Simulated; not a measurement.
**Structures of Cs2H: which is lowest?**

Plane-wave DFT with scalar-relativistic PAW potentials, cutoff 420 eV, Γ-centred meshes chosen by cell and gap, Gaussian smearing with energies taken to zero width. Every cell was relaxed (cell and atoms) in a run of its own, within the symmetry of its start. Functional: PBE.

Relaxed structures (starts from databases or built by putting these elements on another compound's sites):
A. I4/mmm, 3 atoms in the computed cell, a = 7.509 Å, c = 10.693 Å; sites (symmetry × multiplicity) Cs 4mm × 4, H 4/mmm × 2; start: built
B. P6_3/mmc, 6 atoms in the computed cell, a = 4.689 Å, c = 17.392 Å; sites (symmetry × multiplicity) Cs 3m. × 4, H -6m2 × 2; start: built
C. P4_2/mnm, 6 atoms in the computed cell, a = 8.435 Å, c = 4.580 Å; sites (symmetry × multiplicity) Cs m.2m × 4, H m.mm × 2; start: built

Problem. Rank them by energy. Could pressure change the order?

Solution.
| structure | group | E − E(lowest) (meV/atom) | V (Å³/atom) | gap on mesh (eV) |
| --- | --- | --- | --- | --- |
| B | P6_3/mmc | 0.0 | 55.20 | 0.00 |
| C | P4_2/mnm | 7.3 | 54.31 | 0.00 |
| A | I4/mmm | 218 | 100.49 | 0.00 |

B is lowest, 7 meV/atom under C. The two lowest differ in volume by under 3 %, too little for a first-order estimate of what pressure does to that pair (other pairs aren't weighed here); with rigid cells even 3 % in favour of the higher one would need about 1 GPa. Other structures may lie lower than all of these, and vibrations aren't counted.

Spin-orbit coupling is left out, which matters for the bands of heavy elements.

Run times: 3 timed runs behind this (PBE cell relaxation; inputs of 3 to 6 atoms) took 37 to 53 s of wall time each, on one thread of Intel Xeon 6975P-C (Granite Rapids). Launch command: `dft run input.yaml --threads 1 --pin off --max-ram 2560MiB --backend cpu --events-out ev --progress --plain --runs-dir out`. The hosts were shared, and the program was a development build.
